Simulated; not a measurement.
The calculation used an electronic-structure code, DFT PBE, scalar-relativistic, plane waves, PAW. Settings: cutoff 420 eV, Γ-centred meshes spaced at most about 0.3 Å⁻¹, and about 0.25 Å⁻¹ or finer for metals (2π included), Gaussian smearing. No spin polarisation.

These are static total energies at zero pressure.

Task: Order these relaxed structures of Hf₃TlS₄ by energy, lowest first, with the energy over the lowest of them.
A.

```
CELL_PARAMETERS angstrom
3.21976 0.00000 0.00000
0.00000 3.21976 0.00000
0.00000 0.00000 14.72487
ATOMIC_POSITIONS crystal
Hf 0.50000 0.50000 0.27633
Hf 0.50000 0.50000 0.50000
Hf 0.50000 0.50000 0.72367
Tl 0.50000 0.50000 0.00000
S 0.00000 0.00000 0.81502
S 0.00000 0.00000 0.18498
S 0.00000 0.00000 0.39513
S 0.00000 0.00000 0.60487
```

B.

```
CELL_PARAMETERS angstrom
1.82196 1.05191 14.77866
-1.82196 1.05191 14.77866
0.00000 -2.10382 14.77866
ATOMIC_POSITIONS crystal
Hf 0.23364 0.23364 0.23364
Hf 0.50000 0.50000 0.50000
Hf 0.76636 0.76636 0.76636
Tl 0.00000 0.00000 0.00000
S 0.86660 0.86660 0.86660
S 0.13340 0.13340 0.13340
S 0.39985 0.39985 0.39985
S 0.60015 0.60015 0.60015
```

C.

```
CELL_PARAMETERS angstrom
-1.67427 3.95180 5.70292
1.67427 -3.95180 5.70292
1.67427 3.95180 -5.70292
ATOMIC_POSITIONS crystal
Hf 0.50000 0.00000 0.50000
Hf 0.76992 0.26992 0.50000
Hf 0.23008 0.73008 0.50000
Tl 0.00000 0.00000 0.00000
S 0.17486 0.35780 0.81705
S 0.82515 0.64220 0.18295
S 0.54075 0.35780 0.18295
S 0.45925 0.64220 0.81705
```

Result: B (0 meV/atom), C (31 meV/atom), A (99 meV/atom). Forms: B R-3m; C Immm; A P4/mmm. Counting S atoms around Hf and Tl (those within 1.25 times the shortest such distance or 1.15 times the sum of covalent radii; the shortest distance is added where it is long for a bond; a slash parts the counts of unlike sites): B has Hf 6, Tl 6 from 3.6 Å; C has Hf 6/8, Tl 8 from 3.4 Å; A has Hf 8, Tl 8 from 3.5 Å. All come from invented guesses.

Weakly bound directions are ill-defined at this level, which has no dispersion term (R-3m), and this can change margins and order among such cells. These runs have no spin–orbit coupling, which can matter for Hf and Tl. In R-3m, Immm, P4/mmm an odd number of electrons in the primitive cell allows no gap without spin; a larger cell or a magnetic state could open one. A magnetic state wasn't ruled out in cells without spin, among them R-3m, Immm, P4/mmm. Cells relaxed within their symmetry can be saddle points. Some structure types and database cells were kept out of the candidates from the start, so a known form may be missing.
